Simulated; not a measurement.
Input

```yaml
crystal:
  lattice:
    - [4.7862295744, 0.0, 0.0]
    - [-2.3931147872, 4.1449963998, 0.0]
    - [0.0, 0.0, 2.8078307104]
  atoms:
    - { symbol: Li, position: [0.0, 0.0, 0.0] }
    - { symbol: Li, position: [0.3333333333, 0.6666666667, 0.5] }
    - { symbol: Li, position: [0.6666666667, 0.3333333333, 0.5] }
hamiltonian:
  xc: rpbe
  pseudopotentials:
    kind: paw
    paw:
      Li: "pseudopotentials/Li.paw"
basis:
  ecutwfc: 420
  fft_grid_basis: typed
kpoints:
  mp_grid: { grid: [8, 8, 12], shift: [0, 0, 0] }
magnetization:
  spin_polarized: false
scf:
  occupations: { method: fermi_dirac, width: 0.1 }
  lower_state_search: "off"
output:
  stress: true
```

and its output:

```
Engine: dft, aarch64-unknown-linux-gnu
Pseudopotentials: kind: paw
Pseudopotential: Li, paw, valence charge 3, recommended cutoff 420 eV (normal) 
Functional definition: RPBE
  parameter kappa = 0.804
  parameter beta = 0.06672455060314922
  exchange = rpbe_x(kappa = kappa, mu = beta*pi^2/3)
  correlation = pbe_c(beta = beta)
Crystal: 3 atoms, lattice volume = 55.704 Å³
Basis set: ecut = 420 eV, 1119 PW (Γ)
Bands: 9, of which v1, the nominal top of the filled ones, is band 5 counted from 1 (4 counted from 0)
Symmetry: 24 space group operations
Space group: P6/mmm (ITA 191), of the structure as read, at distance tolerance 3.8e-5 Å
k-points: 70 of 768
Non-local potential: Li, projectors of the file, l = 0: 3, l = 1: 2, l = 2: 1
PAW form: soft (Blöchl's): semilocal exchange-correlation on the pseudo side does not see the compensation charge
PAW one-centre angular grid: Li, 110 points (default); XC on 64 Gauss nodes
Initial density: superposition of atomic densities (neutral atoms: chi_scale 0, normalization atom), corrected by the library's trained network
Initial wavefunctions: pseudopotential atomic-orbital guess
Functional: x = rpbe, c = pbe(β = 0.06672455060314922)
SCF iter   1: F=—  HF=-616.261620 eV  |F-HF|=—  |Δ(HF+E_count)|=         —  Δρ=1.66e-3  dr2=1.45e-3  ethr=1.77e-3  ⟨swp⟩=4.1  Hψ=3693  notcnv=0
SCF iter   2: F=—  HF=-616.260578 eV  |F-HF|=—  |Δ(HF+E_count)|=   1.04e-3  Δρ=9.11e-4  dr2=6.54e-4  ethr=1.61e-5  ⟨swp⟩=2.0  Hψ=1409  notcnv=0
SCF iter   3: F=—  HF=-616.260360 eV  |F-HF|=—  |Δ(HF+E_count)|=   2.17e-4  Δρ=9.01e-5  dr2=6.70e-6  ethr=7.27e-6  ⟨swp⟩=2.3  Hψ=944  notcnv=0
SCF iter   4: F=—  HF=-616.260360 eV  |F-HF|=—  |Δ(HF+E_count)|=   5.33e-9  Δρ=2.97e-5  dr2=6.68e-7  ethr=7.45e-8  ⟨swp⟩=2.0  Hψ=720  notcnv=0
iter 5 did not close the SCF: its close was put off for the readings that it lacked (scf_convergence_deferred on its scf_iter line)
SCF iter   5: F=-616.260360 eV  HF=-616.260360 eV  |F-HF|=5.71e-10  |Δ(HF+E_count)|=   1.89e-7  Δρ=1.18e-6  dr2=8.92e-10  ethr=7.42e-9  ⟨swp⟩=1.4  Hψ=689  notcnv=0
SCF iter   6: F=-616.260360 eV  HF=-616.260360 eV  |F-HF|=5.34e-12  |Δ(HF+E_count)|=  9.92e-10  Δρ=1.58e-7  dr2=2.22e-11  ethr=9.91e-12  ⟨swp⟩=1.8  Hψ=1759  notcnv=0
SCF 1 converged in 6 iterations: F = -616.260360 eV  dr2 = 2.22e-11
SCF converged after 6 iterations
Free energy (F): -616.260360 eV
Harris-Foulkes:  -616.260360 eV  (|F-HF|=5.34e-12)
Internal energy: -616.213713 eV  (E = F + TS)
E sigma→0 (E₀):  -616.237037 eV
Entropy (-TS):   -0.046648 eV (-15.549 meV/atom)
Fermi energy:    1.390178 eV
--- Per-component energies (eV) ---
  E_band       = -271.094184
  E_kinetic    = 64.600189
  E_local      = -389.034252  (includes V_loc(G=0)·N_el)
  E_nonlocal   = -99.715003
  E_hartree    = 115.401530
  E_xc         = -30.926260
  E_vxc        = -39.534711  (∫ρ·V_xc dr)
  E_paw        = -64.836736  (= ΣΔE_a)
  E_vpaw       = -38.213504  (= ΣTr[D̂ρ^β])
  E_aug_tail   = 0.000038  (compensation charges beyond the density's cutoff)
  E_ewald      = -211.703220
  E_smearing   = -0.046648  (= −TS)
  E_closure    = 0.000000  (closes the sum)
  Σ components = -616.260360   (vs F -616.260360, Δ=0.00e0)
--- Stress (GPa, compression-positive) ---
        2.066118      -0.000000      -0.000000
       -0.000000       2.066118       0.000000
       -0.000000       0.000000       2.107288
  P = ⅓ Tr σ = 2.0798 GPa (20.798 kbar)
```

Timing: the RPBE equation of state behind this (3 atoms in its input) took 0.99 s (wall time) on 2 threads (processor not recorded). The program was a development build.
